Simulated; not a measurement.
# Sr₄AuN₃: a bulk modulus from differences

The cell was found from a structure generator's guess, not taken from experiment.

All numbers below come from an electronic-structure code, DFT PBE, scalar-relativistic, plane waves, PAW. Settings of the last relaxation (8-atom cell): 420 eV, 6×6×4 k points, Gaussian smearing of 0.10 eV, no spin polarisation.

```
Sr Au N
1.0
     4.91239    0.00000    0.00000
     0.00000    4.91239    0.00000
     0.00000    0.00000    8.31649
Sr Au N
4 1 3
Direct
  0.50000 0.00000 0.19702
  0.00000 0.50000 0.80298
  0.00000 0.50000 0.19702
  0.50000 0.00000 0.80298
  0.50000 0.50000 0.50000
  0.50000 0.50000 0.74742
  0.50000 0.50000 0.25258
  0.00000 0.00000 0.00000
```

The cell was set to several volumes, with shape and atoms relaxed at each where symmetry leaves them free. Pressure is positive in compression, and energies count from the lowest row. No row has a gap on its mesh.

| row | V (Å³/atom) | P (GPa) | ΔE (meV/atom) |
| --- | --- | --- | --- |
| 1 | 22.076 | 6.63 | 56.4 |
| 2 | 22.828 | ? | ? |
| 3 | 23.581 | 2.85 | 12.6 |
| 4 | 24.334 | 1.32 | 3.0 |
| 5 | 25.086 | 0.01 | 0.0 |
| 6 | 25.839 | -1.15 | 2.7 |
| 7 | 26.591 | -2.16 | 10.3 |
| 8 | 27.595 | -3.36 | 27.4 |

**Question.** Find B = −V·ΔP/ΔV from rows 4 and 6 and from rows 1 and 3, and from the two its slope B′ and its value B0 at zero pressure.

**Answer.** Rows 4 and 6 give −(24.334 + 25.839)/2 × (-1.15 − (1.32))/(25.839 − 24.334) = 41.2 GPa at a mean pressure of 0.09 GPa. Rows 1 and 3 give −(22.076 + 23.581)/2 × (2.85 − (6.63))/(23.581 − 22.076) = 57.3 GPa at a mean pressure of 4.74 GPa. So B′ = (57.3 − 41.2)/(4.74 − (0.09)) = 3.46 and B0 = 41.2 − 3.46 × (0.09) = 40.9 GPa. A third-order Birch–Murnaghan fit to all the energies gives B0 = 40.9 GPa and B′ = 3.8.

**Question.** Estimate the pressure and energy of row 2.

**Answer.** From row 5, V0 = 25.086 × (1 + (0.01)/40.9) = 25.092 Å³/atom. Murnaghan's form P = (B0/B′)·[(V0/V)^B′ − 1] gives (40.9/3.46) × [(25.092/22.828)^3.46 − 1] = 4.58 GPa; the computed pressure is 4.62 GPa, so the estimate is off by -0.04 GPa. The work of compression from row 3, with the mean of the two pressures, gives ΔE = 12.6 + (4.58 + 2.85)/2 × (23.581 − 22.828)/160.2 × 1000 = 30.1 meV/atom (1 eV/Å³ = 160.2 GPa); the computed value is 30.0 meV/atom.

Spin–orbit coupling, which can matter for Au, is left out. All volumes keep the k mesh of the relaxed cell. With its atoms moved at random it went lower on a coarse mesh, which no converged run confirmed.

Wall-clock times with 8 atoms in the input, where recorded: PBE fixed-volume relaxation (7 runs), 2.9 to 3.8 min each; PBE cell relaxation (2 runs), 3.6 to 5.5 min each. They ran on one thread of Intel Xeon at 2.5 GHz (Skylake/Cascade Lake). Launch command: `dft run input.yaml --threads 1 --pin off --max-ram 2560MiB --backend cpu --events-out ev --progress --plain --runs-dir out`. The times give a sense of scale, and aren't a controlled comparison. The hosts were shared with other jobs. The program was a development build.
